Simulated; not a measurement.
MnRh: convergence with ecutrho ratio

MnRh:

```
CELL_PARAMETERS angstrom
0.00000 2.25207 2.25207
2.25207 0.00000 2.25207
2.25207 2.25207 0.00000
ATOMIC_POSITIONS crystal
Mn 0.00197 0.00652 0.98918
Rh 0.77830 0.73801 0.74024
```

The cell was built by a generator and needn't be a form met in nature.

The cell isn't the ideal one: atoms moved at random, drawn with an rms of 0.05 Å.

| Item | Value |
| --- | --- |
| Program | unnamed code |
| Task | convergence study |
| Functional | PBEsol |
| Potentials or basis | built-in PAW |
| Cutoff | 420 eV |
| Density cutoff | 1680 eV |
| k mesh | 7 × 7 × 7 |
| Occupations | cold, width 0.1 eV |
| Spin | collinear spin, ferromagnetic start |
| Starting moments | [4.0, 0.6] μB |

These are the settings of the first run; the series varies ecutrho ratio, with any setting tied to it.

Hardware: 2 threads of Arm Neoverse V2, on a shared host.

```
ecutrho ratio  energy less the tightest run, at zero smearing (meV/atom)  SCF cycles  CPU time (s)  peak memory (GiB)
            4                                                      -0.02          16            30               0.46
            5                                                      -0.01          16            30               0.47
            6                                                       0.00          16            31               0.47
            8                                                       0.00          16            30               0.49
           10                                                       0.00          16            30               0.51
           12                                                       0.00          16            31               0.53
```

Against the tightest run, the energy stays within 1 meV/atom from 4 on. The tightest run that finished is the yardstick and may itself not be fully converged.

Caveat, for the tightest run too: the starting moments collapsed, and a magnetic state may lie lower; the starting moments weren't kept.
